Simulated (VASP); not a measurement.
# SrTe (Pm-3m) in VASP: a series of runs

One crystal, SrTe, is run at these levels: PBEsol; tasks: single point.

Program: VASP 6.6.1. These are calculated values, not measurements. Logs are shortened: lines on timing, memory, paths and dates and some standing lists are left out, and cuts for length are marked.

## Step 1: The structure

The structure is cubic, space group Pm-3m (No. 221). The conventional cell has a = 4.015 Å, b = 4.015 Å, c = 4.015 Å, α = 90.00°, β = 90.00°, γ = 90.00°. Sr (site symmetry m-3m) is surrounded by 8 Te at 3.48 Å. Around Te (site symmetry m-3m) lie 8 Sr at 3.48 Å.

The cell comes from a database or a generator and needn't be the stable form of this composition.

## Step 2: Single point, PBEsol

INCAR

```
SYSTEM = SrTe
  PREC = Accurate
  ENCUT = 520
  EDIFF = 1E-6
  ISMEAR = 0
  SIGMA = 0.05
  LREAL = .False.
  LASPH = .True.
  NELM = 100
  ALGO = Normal
  ISIF = 2
  LWAVE = .False.
  LCHARG = .True.
  GGA = PS
  LELF = .True.
  LVHAR = .True.
  NBANDS = 15
```

KPOINTS

```
regular mesh
0
Gamma
  8 8 8
  0 0 0
```

POSCAR

```
SrTe
1.0
    4.0148179877      0.0000000000      0.0000000000
    0.0000000000      4.0148179877      0.0000000000
    0.0000000000      0.0000000000      4.0148179877
Sr Te
1 1
Direct
    0.0000000000      0.0000000000      0.0000000000
    0.5000000000      0.5000000000      0.5000000000
```

Potentials or basis: VASP PAW PBE potentials, release 64 (Sr_sv, Te).

Command:

```bash
cat potpaw_PBE.64/Sr_sv/POTCAR potpaw_PBE.64/Te/POTCAR > POTCAR
mpirun -np 1 vasp_std > vasp.out
```

OUTCAR:

```text
SYSTEM = SrTe
   PREC = Accurate
   ENCUT = 520
   EDIFF = 1E-6
   ISMEAR = 0
   LREAL = .False.
   LASPH = .True.
   NELM = 100
   ISIF = 2
   GGA = PS

 ion  position               nearest neighbor table
   1  0.000  0.000  0.000-   2 3.48   2 3.48   2 3.48   2 3.48   2 3.48   2 3.48   2 3.48   2 3.48

   2  0.500  0.500  0.500-   1 3.48   1 3.48   1 3.48   1 3.48   1 3.48   1 3.48   1 3.48   1 3.48

  LATTYP: Found a simple cubic cell.
 ALAT       =     4.0148179877

  Lattice vectors:

 A1 = (   4.0148179877,   0.0000000000,   0.0000000000)
 A2 = (   0.0000000000,   4.0148179877,   0.0000000000)
 A3 = (   0.0000000000,   0.0000000000,   4.0148179877)

Analysis of symmetry for initial positions (statically):
=====================================================================
 Subroutine PRICEL returns:
 Original cell was already a primitive cell.

 Routine SETGRP: Setting up the symmetry group for a
 simple cubic supercell.

 Subroutine GETGRP returns: Found 48 space group operations
 (whereof 48 operations were pure point group operations)
 out of a pool of 48 trial point group operations.

The static configuration has the point symmetry O_h .

Analysis of symmetry for dynamics (positions and initial velocities):
=====================================================================
 Subroutine PRICEL returns:
 Original cell was already a primitive cell.

 Routine SETGRP: Setting up the symmetry group for a
 simple cubic supercell.

 Subroutine GETGRP returns: Found 48 space group operations
 (whereof 48 operations were pure point group operations)
 out of a pool of 48 trial point group operations.

The dynamic configuration has the point symmetry O_h .

 Subroutine INISYM returns: Found 48 space group operations
 (whereof 48 operations are pure point group operations),
 and found     1 'primitive' translations

----------------------------------------------------------------------------------------

                                     Primitive cell

  volume of cell :      64.7139

  direct lattice vectors                    reciprocal lattice vectors
     4.014817988  0.000000000  0.000000000     0.249077294  0.000000000  0.000000000
     0.000000000  4.014817988  0.000000000     0.000000000  0.249077294  0.000000000
     0.000000000  0.000000000  4.014817988     0.000000000  0.000000000  0.249077294

  length of vectors
     4.014817988  4.014817988  4.014817988     0.249077294  0.249077294  0.249077294

  position of ions in fractional coordinates (direct lattice)
     0.000000000  0.000000000  0.000000000
     0.500000000  0.500000000  0.500000000

  ion indices of the primitive-cell ions
   primitive index   ion index
                 1           1
                 2           2

----------------------------------------------------------------------------------------

 KPOINTS: regular mesh

Automatic generation of k-mesh.
 Grid dimensions read from file:
 generate k-points for:    8    8    8

 Generating k-lattice:

  Cartesian coordinates                     Fractional coordinates (reciprocal lattice)
     0.031134662  0.000000000  0.000000000     0.125000000  0.000000000  0.000000000
     0.000000000  0.031134662  0.000000000     0.000000000  0.125000000  0.000000000
     0.000000000  0.000000000  0.031134662     0.000000000  0.000000000  0.125000000

  Length of vectors
     0.031134662  0.031134662  0.031134662

  Shift w.r.t. Gamma in fractional coordinates (k-lattice)
     0.000000000  0.000000000  0.000000000

 Subroutine IBZKPT returns following result:
 ===========================================

 Found     35 irreducible k-points:

 Following reciprocal coordinates:
            Coordinates               Weight
  0.000000  0.000000  0.000000      1.000000
  0.125000  0.000000  0.000000      6.000000
  0.250000  0.000000  0.000000      6.000000
  0.375000  0.000000  0.000000      6.000000
  0.500000  0.000000  0.000000      3.000000
  0.125000  0.125000  0.000000     12.000000
[... 16 lines left out ...]
  0.375000  0.375000  0.125000     24.000000
  0.500000  0.375000  0.125000     24.000000
 [... further k-points ...]
   k-points           NKPTS =     35   k-points in BZ     NKDIM =     35   number of bands    NBANDS=     15
   number of dos      NEDOS =    301   number of ions     NIONS =      2
   total plane-waves  NPLWV =  27000
   dimension x,y,z NGX =    30 NGY =   30 NGZ =   30
   dimension x,y,z NGXF=    60 NGYF=   60 NGZF=   60
   ions per type =               1   1
   NGX,Y,Z   is equivalent  to a cutoff of  12.42, 12.42, 12.42 a.u.
   NGXF,Y,Z  is equivalent  to a cutoff of  24.84, 24.84, 24.84 a.u.
 SYSTEM =  SrTe
   PREC   = accura    normal or accurate (medium, high low for compatibility)
   ISTART =      0    job   : 0-new  1-cont  2-samecut
   ICHARG =      2    charge: 1-file 2-atom 10-const
   ISPIN  =      1    spin polarized calculation?
   LNONCOLLINEAR =      F non collinear calculations
   LSORBIT =      F    spin-orbit coupling
   LASPH  =      T    aspherical Exc in radial PAW
   ENCUT  =  520.0 eV  38.22 Ry    6.18 a.u.   7.46  7.46  7.46*2*pi/ulx,y,z
   NELM   =    100;   NELMIN=  2; NELMDL= -5     # of ELM steps
   EDIFF  = 0.1E-05   stopping-criterion for ELM
   LREAL  =      F    real-space projection
   EDIFFG = 0.1E-04   stopping-criterion for IOM
   NSW    =      0    number of steps for IOM
   IBRION =     -1    ionic relax: 0-MD 1-quasi-New 2-CG
   NFREE  =      0    steps in history (QN), initial steepest desc. (CG)
   ISIF   =      2    stress and relaxation
   ISYM   =      2    0-nonsym 1-usesym 2-fastsym
   POTIM  = 0.5000    time-step for ionic-motion
   TEBEG  =    0.0;   TEEND  =   0.0 temperature during run
   PSTRESS=    0.0 pullay stress
   NELECT =      16.0000    total number of electrons
   NUPDOWN=      -1.0000    fix difference up-down
   EMIN   =  10.00;   EMAX   =-10.00  energy-range for DOS
   EFERMI =   0.00;   METHOD = LEGACY
   ISMEAR =     0;   SIGMA  =   0.05  broadening in eV -4-tet -1-fermi 0-gaus
   EFERMI_NEDOS =   21; number of points for ismear=-14 and -15
   IALGO  =     38    algorithm
   IMIX   =      4    mixing-type and parameters
     AMIX     =   0.40;   BMIX     =  1.00
     AMIX_MAG =   1.60;   BMIX_MAG =  1.00
  volume/ion in A,a.u.               =      32.36       218.36
  Fermi-wavevector in a.u.,A,eV,Ry     =   1.027501  1.941696 14.364467  1.055759
  Thomas-Fermi vector in A             =   2.161449
   LORBIT       =      0    0 simple, 1 ext, 2 COOP (PROOUT), +10 PAW based schemes
   GGA     = PS    functional components
   LHFCALC =     F    Hartree Fock is set to
   AEXX    =    0.0000 exact exchange contribution
   IVDW    =     0    specifies the selected vdW correction
   LEPSILON=     F    determine dielectric tensor
   LRPA    =     F    only Hartree local field effects (RPA)
 non-spin polarized calculation
 Gauss-broadening in eV      SIGMA  =   0.05
  energy-cutoff  :      520.00
  volume of cell :       64.71
 maximum number of plane-waves:      1763
 NGX is ok and might be reduce to    30
   NGX = 15   NGY = 15   NGZ = 15

 number of electron      16.0000001 magnetization

 Free energy of the ion-electron system (eV)
  ---------------------------------------------------
  ext. energy  EPLUGINS =         0.00000000
  ---------------------------------------------------
  free energy    TOTEN  =        -8.41103152 eV

  energy without entropy =       -8.41103141  energy(sigma->0) =       -8.41103147

 E-fermi :   5.0236     XC(G=0):  -9.3134

 val. band max:        4.8826117814   @ k =   0.5000   0.5000   0.0000
 cond. band min:       5.1646199066   @ k =   0.5000   0.5000   0.0000
 fundamental gap:      0.2820081252
 Fermi energy:         5.0236150262

 k-point     1 :       0.0000    0.0000    0.0000
  band No.  band energies     occupation
      1     -30.9595      2.00000
      2     -12.9097      2.00000
      3     -12.9097      2.00000
      4     -12.9097      2.00000
      5      -6.4553      2.00000
      6       4.1155      2.00000
      7       4.1155      2.00000
      8       4.1155      2.00000
      9       5.5591      0.00000
     10       5.5591      0.00000
     11       6.7123      0.00000
     12       9.5823      0.00000
     13       9.5823      0.00000
     14       9.5823      0.00000
     15      13.4542      0.00000

 k-point     2 :       0.1250    0.0000    0.0000
  band No.  band energies     occupation
      1     -30.9577      2.00000
      2     -12.9486      2.00000
      3     -12.9060      2.00000
      4     -12.9060      2.00000
      5      -6.3542      2.00000
      6       3.0795      2.00000
      7       4.0743      2.00000
      8       4.0743      2.00000
      9       5.6626      0.00000
     10       6.1334      0.00000
     11       7.5362      0.00000
     12       9.6305      0.00000
     13       9.6328      0.00000
     14       9.6328      0.00000
     15      12.5663      0.00000

 k-point     3 :       0.2500    0.0000    0.0000
  band No.  band energies     occupation
      1     -30.9536      2.00000
      2     -13.0402      2.00000
      3     -12.8972      2.00000
      4     -12.8972      2.00000
      5      -6.0931      2.00000
      6       1.6953      2.00000
      7       3.9721      2.00000
      8       3.9721      2.00000
      9       5.9515      0.00000
     10       7.0421      0.00000
     11       8.9578      0.00000
     12       9.7536      0.00000
     13       9.8522      0.00000
     14       9.8522      0.00000
     15      11.2122      0.00000

 k-point     4 :       0.3750    0.0000    0.0000
  band No.  band energies     occupation
      1     -30.9494      2.00000
      2     -13.1288      2.00000
      3     -12.8883      2.00000
      4     -12.8883      2.00000
      5      -5.7996      2.00000
      6       0.6825      2.00000
      7       3.8669      2.00000
      8       3.8669      2.00000
      9       6.3306      0.00000
     10       8.2571      0.00000
     11       9.8883      0.00000
     12       9.9509      0.00000
     13      10.1278      0.00000
     14      10.3178      0.00000
     15      10.3178      0.00000
[... 307 lines left out ...]
 k-point    22 :       0.5000    0.2500    0.1250
  band No.  band energies     occupation
      1     -30.9403      2.00000
      2     -13.1243      2.00000
      3     -12.9893      2.00000
      4     -12.9056      2.00000
      5      -5.5362      2.00000
      6       0.9844      2.00000
      7       2.5442      2.00000
      8       3.7546      2.00000
      9       6.5231      0.00000
     10       7.8338      0.00000
     11       8.1882      0.00000
     12       9.9372      0.00000
     13      10.1455      0.00000
     14      11.1702      0.00000
     15      11.6347      0.00000

 k-point    23 :       0.3750    0.3750    0.1250
  band No.  band energies     occupation
      1     -30.9380      2.00000
      2     -13.0768      2.00000
      3     -13.0661      2.00000
      4     -12.9013      2.00000
      5      -5.5045      2.00000
      6       1.5679      2.00000
      7       1.8574      2.00000
      8       3.8070      2.00000
      9       6.1267      0.00000
     10       7.9729      0.00000
     11       8.0664      0.00000
     12       9.0976      0.00000
     13      10.2529      0.00000
     14      10.7534      0.00000
     15      12.8035      0.00000

 k-point    24 :       0.5000    0.3750    0.1250
  band No.  band energies     occupation
      1     -30.9363      2.00000
      2     -13.1023      2.00000
      3     -13.0630      2.00000
      4     -12.8980      2.00000
      5      -5.4559      2.00000
      6       1.4377      2.00000
      7       1.9026      2.00000
      8       3.9150      2.00000
      9       5.8089      0.00000
     10       7.9118      0.00000
     11       7.9239      0.00000
     12       9.1238      0.00000
     13      10.4578      0.00000
     14      11.2018      0.00000
     15      12.2623      0.00000

 [... further k-points ...]
[... 5 lines left out ...]
  --------------------------------------------------------------------------------------
  -------------------------------------------------------------------------------------
  Total        0.0736506      0.0736506      0.0736506     -0.0000000     -0.0000000      0.0000000
  in kB        1.8234320      1.8234320      1.8234320     -0.0000000     -0.0000000      0.0000000
  external PRESSURE =       1.8234320 kB  Pullay stress =       0.0000000 kB

 VOLUME and BASIS-vectors are now :
 -----------------------------------------------------------------------------
  energy-cutoff  :      520.00
  volume of cell :       64.71
      direct lattice vectors                 reciprocal lattice vectors
     4.014817988  0.000000000  0.000000000     0.249077294  0.000000000  0.000000000
     0.000000000  4.014817988  0.000000000     0.000000000  0.249077294  0.000000000
     0.000000000  0.000000000  4.014817988     0.000000000  0.000000000  0.249077294

 POSITION                                       TOTAL-FORCE (eV/Angst)
 -----------------------------------------------------------------------------------
      0.00000      0.00000      0.00000         0.000000      0.000000      0.000000
      2.00741      2.00741      2.00741         0.000000      0.000000      0.000000
 -----------------------------------------------------------------------------------
    total drift:                               -0.000000     -0.000000     -0.000000

  FREE ENERGIE OF THE ION-ELECTRON SYSTEM (eV)
  ---------------------------------------------------
  free  energy   TOTEN  =        -8.4110315237 eV

  energy  without entropy=       -8.4110314074  energy(sigma->0) =       -8.41103147
```

Wall time 15 s (1 thread of AMD EPYC 9R45 (Zen 5), shared host); peak memory 0.15 GiB.

What came out:

| Property | Result |
| --- | --- |
| Free energy | -8.4110 eV |
| Pressure | 0.2 GPa |
| Band gap on the k mesh | 0.28 eV, direct |

Levels at points of the mesh, in eV from the valence-band top:
| k point | band 5 | band 6 | band 7 | band 8 | band 9 | band 10 | band 11 | band 12 |
| --- | --- | --- | --- | --- | --- | --- | --- | --- |
| (0.00, 0.00, 0.00) | -11.34 | -0.77 | -0.77 | -0.77 | 0.68 | 0.68 | 1.83 | 4.70 |
| (0.50, 0.00, 0.00) | -10.55 | -4.58 | -1.06 | -1.06 | 1.65 | 4.26 | 4.80 | 5.07 |
| (0.50, 0.50, 0.00) | -10.37 | -3.16 | -3.16 | 0.00 | 0.28 | 2.84 | 3.00 | 3.00 |
| (0.50, 0.50, 0.50) | -9.81 | -3.55 | -3.55 | -3.55 | 3.32 | 3.32 | 3.32 | 6.45 |

Caveat: the PAW data sets were made with another functional, which shifts forces and pressure a little; spin-orbit coupling is left out, which moves the levels of the heavy elements. PBEsol gaps usually lie below the measured ones, often by a third to a half.

(Part 1 of 2 ends here.)
